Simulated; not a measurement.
**Two states of Mn₃PdN**

```
Pd Mn N
1.0
     3.91516   -0.00113    0.01639
    -0.00113    3.91556   -0.01309
     0.01639   -0.01309    3.91233
Pd Mn N
1 3 1
Cartesian
  0.0755 3.8370 0.0631
  3.9103 2.1323 1.9241
  2.1447 3.8034 2.0637
  1.9189 1.8379 3.6834
  2.0429 1.7108 1.9662
```

Method: HSE06; PAW, plane waves to 420 eV, 5×5×5 Γ-centred mesh, fermi-dirac occupations (width 0.1 eV), atoms fixed.

State A: Pd1 up, Mn2 up, Mn3 up, Mn4 up (collinear spin). State B: Mn2 up, Mn3 down, Mn4 up (collinear spin).

Task: Compare the two self-consistent states.

Result: State B is lower by 98.3 meV an atom at zero smearing; in free energy at this smearing B lies -97.4 meV an atom from A.

```csv
state,free energy (meV/atom),largest moment in a small sphere (μB),net moment (μB/cell),gap on mesh (eV),pressure (GPa),largest force (eV/Å)
A,97.4,3.44,11.86,metal,28.3,6.92
B,0.0,3.44,4.06,metal,26.2,6.56
```

Origin: a cell with some sites substituted, so it need not be a known compound. Caveats: the k mesh is coarse if the cell is a metal; atoms or cell far from equilibrium; the exchange threshold is loose for a stress; the SCF threshold is loose for a stress.

Timing: of two timed runs behind this (inputs of 5 atoms), the shorter needed 7.4 min of wall time and the longer 7.6 min, on 2 threads (processor not recorded). The program was a development build.
